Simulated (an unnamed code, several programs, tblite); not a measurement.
Energy against volume for LaScN2, ordered on the wurtzite lattice (P3m1) with 4 atoms a cell, at fixed shape and fractional coordinates, computed by several methods (PBE and r2SCAN, where shown, with plane waves in the unnamed code); the cell shown is that of r2SCAN. With free coordinates or axes held, a curve is too stiff, and on another method's shape its minimum isn't the method's own volume. The symmetry is P3m1 (No. 156, trigonal); conventional cell a = 3.820 Å, c = 5.720 Å, 18.07 Å³ an atom. Around Sc lie 4 N at 2.04–2.24 Å; around La lie 4 N at 2.32–2.57 Å; around N lie 1 Sc at 2.04 Å and 3 La at 2.32 Å; around N lie 3 Sc at 2.24 Å and 1 La at 2.57 Å. Computed, not measured; no magnetism was allowed, and whether the structure is a known phase isn't checked. Energies count from each curve's lowest point; fits are third-order Birch-Murnaghan.

Space group P3m1 (No. 156). a = 3.820 Å, b = 3.820 Å, c = 5.720 Å, α = 90.00°, β = 90.00°, γ = 120.00°

| atom | site | symmetry | x | y | z |
| --- | --- | --- | --- | --- | --- |
| Sc | 1b | 3m. | 0.3333 | 0.6667 | 0.9961 |
| La | 1c | 3m. | 0.6667 | 0.3333 | 0.4765 |
| N | 1b | 3m. | 0.3333 | 0.6667 | 0.3523 |
| N | 1c | 3m. | 0.6667 | 0.3333 | 0.9251 |

GFN1-xTB (tblite), on the shape of the cell shown, as a cluster of 72 atoms at the zone centre:
```
V (Å³/atom)  E (meV/atom)
     15.901         10.58
     16.985          3.72
     18.069          0.09
     19.153          0.00
     20.237          3.79
```
This method gives a far smaller gap than DFT in a full basis, or none.
The fit gives a pressure derivative B′ of -1.2, outside the usual 2 to 7: a trait of the method or a rough curve, so no modulus is quoted.

r2SCAN, on the shape of its own relaxed cell:
```
V (Å³/atom)  E (meV/atom)
     16.985         26.05
     17.527          6.17
     18.069          0.00
     18.611          5.67
     19.153         21.59
```
V₀ = 18.07 Å³ an atom and B₀ = 117 GPa.

PBE, on the shape of its own relaxed cell:
```
V (Å³/atom)  E (meV/atom)
     17.109         24.97
     17.655          5.95
     18.201          0.00
     18.747          5.36
     19.293         20.51
```
V₀ = 18.20 Å³ an atom and B₀ = 110 GPa.

light PBE (260 eV and a coarse mesh), on the shape of the cell shown:
```tsv
V (Å³/atom)	E (meV/atom)
16.623	55.54
17.346	23.07
18.069	0.00
18.792	12.13
19.514	16.24
20.237	55.22
```
The points scatter about the fit by more than 0.3 meV an atom, since at so low a cutoff the number of plane waves jumps with the volume, so no fit is quoted.

Spin-orbit coupling is left out.

Wall-clock times, where recorded: PBE single point in the unnamed code (11 runs, 4 atoms), 0.94 to 2.4 s each on 2 threads; r2SCAN single point in the unnamed code (5 runs, 4 atoms), 5.6 to 7 s each on 2 threads. They ran on Arm Neoverse V1. The times give a sense of scale, and aren't a controlled comparison. The hosts were shared with other jobs. The unnamed code was a development build.
